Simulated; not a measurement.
# Two states of Sr2MnCoO6

```
Mn O Co Sr
1.0
     0.00000    3.90820    3.90820
     3.90820    0.00000    3.90820
     3.90820    3.90820    0.00000
Mn O Co Sr
1 6 1 2
Cartesian
  0.0000 0.0000 0.0000
  1.9541 3.9082 3.9082
  3.9082 1.9541 3.9082
  5.8623 3.9082 3.9082
  3.9082 5.8623 3.9082
  3.9082 3.9082 1.9541
  3.9082 3.9082 5.8623
  3.9082 3.9082 3.9082
  1.9541 1.9541 1.9541
  5.8623 5.8623 5.8623
```

Level: PBE; 420 eV; 5×5×5 Γ-centred mesh; fermi-dirac occupations (width 0.1153 eV); the program, fixed geometry.

State A: Mn1 up, Co8 up (collinear spin). State B: Mn1 up, Co8 down (collinear spin).

Compare the two self-consistent states.

State A is lower by 32.5 meV an atom at zero smearing; in free energy at this smearing B lies +29.2 meV an atom from A.

```json
{"state": "A", "free energy (meV/atom)": "0.0", "largest moment in a small sphere (μB)": "2.54", "net moment (μB/cell)": "6.08", "gap on mesh (eV)": "metal", "pressure (GPa)": "-6.7", "largest force (eV/Å)": "0.26"}
{"state": "B", "free energy (meV/atom)": "29.2", "largest moment in a small sphere (μB)": "2.41", "net moment (μB/cell)": "1.93", "gap on mesh (eV)": "metal", "pressure (GPa)": "-9.4", "largest force (eV/Å)": "0.04"}
```

Origin: a known structure type with other elements, at an estimated volume, so it need not be a known compound. Caveats: semilocal functionals often miss the gap of such magnets.

Cost: of two timed runs behind this (inputs of 10 atoms), the shorter took 65 s of wall time and the longer 71 s, on 2 threads (processor not recorded). The program was a development build.
